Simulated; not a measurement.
Structure: CdHgTe2 as one 4-atom ordering (P-4m2) on the zincblende lattice, at its r2SCAN minimum. It is tetragonal, P-4m2 (No. 115); conventional cell a = 4.648 Å, c = 6.549 Å, 35.38 Å³ an atom. Around Cd lie 4 Te at 2.84 Å; around Te lie 2 Cd at 2.84 Å and 2 Hg at 2.85 Å; around Hg lie 4 Te at 2.85 Å.

The questions ask for values computed with an electronic-structure code on this geometry. (Calculated; non-magnetic; the phase may be known or hypothetical.)

Given (6×6×4 mesh): With PBE the gap closes, the bands meeting at Γ.

Task: Estimate the gap with PBE+SOC on 6×6×4.

Result: PBE+SOC gives a gap of zero: filled and empty bands touch at Γ.

Task: How does the gap change from PBE to r2SCAN (6×6×4)?

Result: r2SCAN gives a direct gap of 0.28 eV at Γ.

Task: What does HSE06 give for the gap (4×4×4 mesh)?

Result: With HSE06 the gap is 0.66 eV and direct, at Γ.

Task: Roughly how does the cost of the PBE+SOC run (6×6×4) compare with r2SCAN's (6×6×4)?

Result: About 2.3 times as much (2.2 core-minutes against 60 core-seconds, on 2 threads of Intel(R) Xeon(R) Platinum 8259CL CPU @ 2.50GHz (Skylake/Cascade Lake), on a shared host).

Only the levels marked +SOC include spin-orbit coupling.

The meshes of the hybrids are coarse, so their gaps aren't converged to the digits shown.
